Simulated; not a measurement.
**Fe, omega (AlB2-type): geometry optimisation**

Level of theory: DFT, r2SCAN, plane waves (500 eV) with PAW, scalar-relativistic. (PAW data from PBE, frozen cores regenerated.)

k-point mesh 9×9×13, Fermi-Dirac smearing 0.05 eV, starting moments 2.50 ×3 μB. Cell and atoms relax.

Starting structure:

```yaml
crystal:
  lattice:
    - [4.052459318, 0.0, 0.0]
    - [-2.026229659, 3.5095327172, 0.0]
    - [0.0, 0.0, 2.4841575619]
  atoms:
    - { symbol: Fe, position: [0.0, 0.0, 0.0], spin: 2.5 }
    - { symbol: Fe, position: [0.3333333333, 0.6666666667, 0.5], spin: 2.5 }
    - { symbol: Fe, position: [0.6666666667, 0.3333333333, 0.5], spin: 2.5 }
hamiltonian:
  xc: r2scan
  pseudopotentials:
    kind: paw
    paw:
      Fe: "pseudopotentials/Fe.paw"
basis:
  ecutwfc: 500
  fft_grid_basis: typed
kpoints:
  mp_grid: { grid: [9, 9, 13], shift: [0, 0, 0] }
magnetization:
  spin_polarized: true
scf:
  occupations: { method: fermi_dirac, width: 0.05 }
relax:
  max_steps: 60
  f_tol: 0.01
  cell: {}
```

Q: The pressure at the start is 8.0 GPa. By how much does the volume change?

A: From 11.78 to 12.27 Å³ per atom, 4.2 %. The final cell has a = 4.209 Å, c = 2.399 Å (c/a = 0.570).

Q: How much energy does the relaxation gain?

A: 66.4 meV per atom.

Q: Which magnetic state does it end in?

A: ferromagnetic, net 2.81 μB per atom; moments 2.93, 2.89 ×2 μB.

The r2SCAN relaxation behind this (3 atoms in its input) needed 6.2 min of wall time on one thread of Intel Xeon Platinum 8259CL (Skylake/Cascade Lake). The command was `dft run input.yaml --threads 1 --pin off --max-ram 3584MiB --backend cpu --events-out ev --progress --plain --runs-dir out`. The host was shared, so the time is rough. The program was a development build.
